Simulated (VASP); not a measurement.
# AlN: excitons of finite momentum

AlN, F-43m (no. 216), 2 atoms in the cell. PBE, G0W0 and BSE; PAW potentials Al_GW, N_GW (PBE set).

GW step before the BSE: G0W0.

## Input

INCAR.step1:
```
SYSTEM = AlN
EDIFF = 1E-8
ENCUT = 420
ISMEAR = 0
KPAR = 4
LASPH = .True.
LCHARG = .False.
LWAVE = .True.
PREC = Accurate
SIGMA = 0.02
```

INCAR.step2, as INCAR.step1 but for:
```
- EDIFF = 1E-8
+ ALGO = Exact
+ EDIFF = 1E-7
+ ISTART = 1
+ LOPTICS = .True.
+ NBANDS = 64
+ NEDOS = 2000
+ NELM = 1
```

INCAR.step3:
```
SYSTEM = AlN
ALGO = EVGW0
ENCUT = 420
ENCUTGW = 120
ISMEAR = 0
ISTART = 1
KPAR = 4
LASPH = .True.
LCHARG = .False.
LWAVE = .True.
NBANDS = 64
NBANDSGW = 20
NELMGW = 1
NOMEGA = 96
OMEGAMAX = 30
PREC = Accurate
PRECFOCK = Fast
SIGMA = 0.02
```

INCAR.step4:
```
SYSTEM = AlN
ALGO = BSE
ANTIRES = 2
CSHIFT = 0.15
ENCUT = 420
ENCUTGW = 120
IBSE = 2
ISMEAR = 0
ISTART = 1
KPAR = 4
KPOINT_BSE = 1
LASPH = .True.
LCHARG = .False.
LWAVE = .False.
NBANDS = 64
NBANDSO = 4
NBANDSV = 4
NBSEEIG = 4
NOMEGA = 1000
OMEGAMAX = 25
PREC = Accurate
PRECFOCK = Fast
SIGMA = 0.02
```

INCAR.step5, as INCAR.step4 but for:
```
- KPOINT_BSE = 1
+ KPOINT_BSE = 4
```

INCAR.step6 to INCAR.step11 change the same tag again: KPOINT_BSE = 5, 6, 9, 12, 13, 15.

KPOINTS:
```
k-points
0
Gamma
  6 6 6
```

POSCAR:
```
AlN
1.0
    0.0000000000      2.1839935596      2.1839935596
    2.1839935596      0.0000000000      2.1839935596
    2.1839935596      2.1839935596      0.0000000000
Al N
1 1
Direct
    0.0000000000      0.0000000000      0.0000000000
    0.2500000000      0.2500000000      0.2500000000
```

Commands (each step's output is kept before the next begins):
```
cat potpaw_PBE.64/Al_GW/POTCAR potpaw_PBE.64/N_GW/POTCAR > POTCAR
cp INCAR.step1 INCAR
mpirun -np 4 vasp_std > vasp.out
cp INCAR.step2 INCAR
mpirun -np 4 vasp_std > vasp.out
cp INCAR.step3 INCAR
mpirun -np 4 vasp_std > vasp.out
cp INCAR.step4 INCAR
mpirun -np 4 vasp_std > vasp.out
cp INCAR.step5 INCAR
mpirun -np 4 vasp_std > vasp.out
cp INCAR.step6 INCAR
mpirun -np 4 vasp_std > vasp.out
cp INCAR.step7 INCAR
mpirun -np 4 vasp_std > vasp.out
cp INCAR.step8 INCAR
mpirun -np 4 vasp_std > vasp.out
cp INCAR.step9 INCAR
mpirun -np 4 vasp_std > vasp.out
cp INCAR.step10 INCAR
mpirun -np 4 vasp_std > vasp.out
cp INCAR.step11 INCAR
mpirun -np 4 vasp_std > vasp.out
```

## Result

- Direct quasiparticle gap on the mesh (eV): 5.69
- Direct Kohn-Sham gap on the mesh (eV): 4.18

One ground state, settings moved in the last step alone:

| Settings | q (reciprocal lattice) | ε at zero frequency | First excitation (eV) | First bright (eV) | Time (s) |
|---|---|---|---|---|---|
| q point 1 | 0.000 0.000 0.000 | 4.55 | 5.112 | 5.112 | 170 |
| q point 4 | 0.500 0.000 0.000 | 1.90 | 4.466 | 4.493 | 78 |
| q point 5 | 0.167 0.167 0.000 | 3.78 | 5.508 | 6.463 | 88 |
| q point 6 | 0.333 0.167 0.000 | 2.95 | 4.906 | 5.524 | 118 |
| q point 9 | -0.167 0.167 0.000 | 3.20 | 5.171 | 5.321 | 97 |
| q point 12 | -0.333 0.333 0.000 | 1.99 | 4.069 | 5.323 | 98 |
| q point 13 | 0.500 0.500 0.000 | 1.78 | 3.924 | 3.935 | 91 |
| q point 15 | -0.333 0.333 0.167 | 1.90 | 4.908 | 4.908 | 131 |

Make-up of the lowest excitation at q = 0 on this mesh, one of several of nearly equal energy, so its shares depend on the choice among them:

| k point | From band | To band | Share |
|---|---|---|---|
| 0.000 0.000 0.000 | 2 | 5 | 0.74 |
| 0.000 0.000 0.000 | 4 | 5 | 0.15 |
| 0.000 0.000 0.000 | 3 | 5 | 0.10 |
| -0.167 0.000 0.000 | 3 | 5 | 0.00 |
| 0.167 0.000 0.000 | 3 | 5 | 0.00 |
| 0.000 0.000 -0.167 | 4 | 5 | 0.00 |

Limits: The 6×6×6 mesh is coarse for a spectrum: peaks stand apart that a denser mesh merges, and ε at zero frequency comes out too high; bands, mesh and cutoff of the G0W0 step are small, so absolute energies aren't converged; the pairs hold 4 valence and 4 conduction bands, and what lies beyond is missing from ε; on so coarse a mesh the pull between electron and hole comes out too strong, so excitations lie too far below the gap.

VASP 6.6.1 took 993 s on 4 cores (AMD EPYC 7R43 (Zen 3)), a shared host.
